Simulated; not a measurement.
## Trial structures of B3Ru2: starts and ends

The calculation used DFT PBE, scalar-relativistic, plane waves, PAW. All cells share a 420 eV cutoff and Γ-centred k meshes spaced at most about 0.3 Å⁻¹ (about 0.25 or finer for metals, 2π included). Collinear spin in cells that started with moments and kept them past the coarse steps, no spin elsewhere.

Each guess was relaxed in cell and atoms at zero pressure, within the symmetry of its start. All energies are static (0 K, no zero-point motion). Coordination counts B atoms around Ru (those within 1.25 times the shortest such distance or 1.15 times the sum of covalent radii, 1.27 where that leaves under three; a plus sign parts nearer from farther groups; a slash parts the counts of unlike sites).

```json
{"guess": "1", "made from": "Fe3Ge2 type", "start group": "P-6m2", "V start (Å³/atom)": "9.4", "end group": "P-6m2", "V end (Å³/atom)": "9.5", "coordination at the end": "Ru 8/3+6", "gap on mesh (eV)": "0", "E over the lowest end (meV/atom)": "38"}
{"guess": "2", "made from": "Pr2O3 type", "start group": "P321", "V start (Å³/atom)": "8.9", "end group": "P321", "V end (Å³/atom)": "9.7", "coordination at the end": "Ru 3", "gap on mesh (eV)": "0", "E over the lowest end (meV/atom)": "431"}
{"guess": "3", "made from": "P2Rh3 type", "start group": "P-4m2", "V start (Å³/atom)": "8.6", "end group": "?", "V end (Å³/atom)": "?", "coordination at the end": "?", "gap on mesh (eV)": "?", "E over the lowest end (meV/atom)": "?"}
{"guess": "4", "made from": "random cell", "start group": "P6/mmm", "V start (Å³/atom)": "12.3", "end group": "P6/mmm", "V end (Å³/atom)": "11.0", "coordination at the end": "Ru 1+6", "gap on mesh (eV)": "0", "E over the lowest end (meV/atom)": "0"}
```

Guess 3 as it starts:

```cif
data_structure
_symmetry_space_group_name_H-M 'P-4m2'
_symmetry_Int_Tables_number 115
_cell_length_a 2.8512
_cell_length_b 2.8512
_cell_length_c 5.2834
_cell_angle_alpha 90.000
_cell_angle_beta 90.000
_cell_angle_gamma 90.000
_cell_volume 42.95
loop_
_atom_site_label
_atom_site_type_symbol
_atom_site_symmetry_multiplicity
_atom_site_Wyckoff_symbol
_atom_site_fract_x
_atom_site_fract_y
_atom_site_fract_z
_atom_site_occupancy
B1 B 1 a 0.00000 0.00000 0.00000 1
B2 B 2 g 0.50000 0.00000 0.63162 1
Ru1 Ru 2 g 0.50000 0.00000 0.25601 1
```

Problem. Predict the end of this guess and its energy over the lowest end.

Solution. It ends in space group P-4m2 (No. 115), with a = 2.833 Å, c = 6.268 Å, 10.1 Å³/atom and no gap. It lies 81 meV/atom over the lowest end, above guess 1 and below guess 2. Counting B atoms around Ru, this end has Ru 7 and the lowest (guess 4) has Ru 1+6. The lowest (guess 4) holds B–B nets (shortest 1.76 Å); in this end the shortest B–B distance is 2.35 Å.

```cif
data_structure
_symmetry_space_group_name_H-M 'P-4m2'
_symmetry_Int_Tables_number 115
_cell_length_a 2.8329
_cell_length_b 2.8329
_cell_length_c 6.2677
_cell_angle_alpha 90.000
_cell_angle_beta 90.000
_cell_angle_gamma 90.000
_cell_volume 50.30
loop_
_atom_site_label
_atom_site_type_symbol
_atom_site_symmetry_multiplicity
_atom_site_Wyckoff_symbol
_atom_site_fract_x
_atom_site_fract_y
_atom_site_fract_z
_atom_site_occupancy
B1 B 1 a 0.00000 0.00000 0.00000 1
B2 B 2 g 0.50000 0.00000 0.59798 1
Ru1 Ru 2 g 0.50000 0.00000 0.24870 1
```

Formation energies are uncorrected and refer to the elements' standard structures at the same level.

Problem. Is the lowest end bound against the elements?

Solution. No: its formation energy is +0.17 eV/atom. It can't be a ground state, since the elements alone are lower.

Cells relaxed within their symmetry can be saddle points. The part of the Crystallography Open Database at hand lists B3Ru2 in space group No. 194, which no cell shown has. Some types were kept out of the candidates beforehand, so the set may lack a known form.

Run times: 4 of the runs behind this (PBE cell relaxation; inputs of 5 atoms) took 41 s to 6.9 min of wall time each, on one thread of Intel Xeon at 2.5 GHz (Skylake/Cascade Lake). Launch command: `dft run input.yaml --threads 1 --pin off --max-ram 2560MiB --backend cpu --events-out ev --progress --plain --runs-dir out`. The hosts were shared, and the program was a development build.
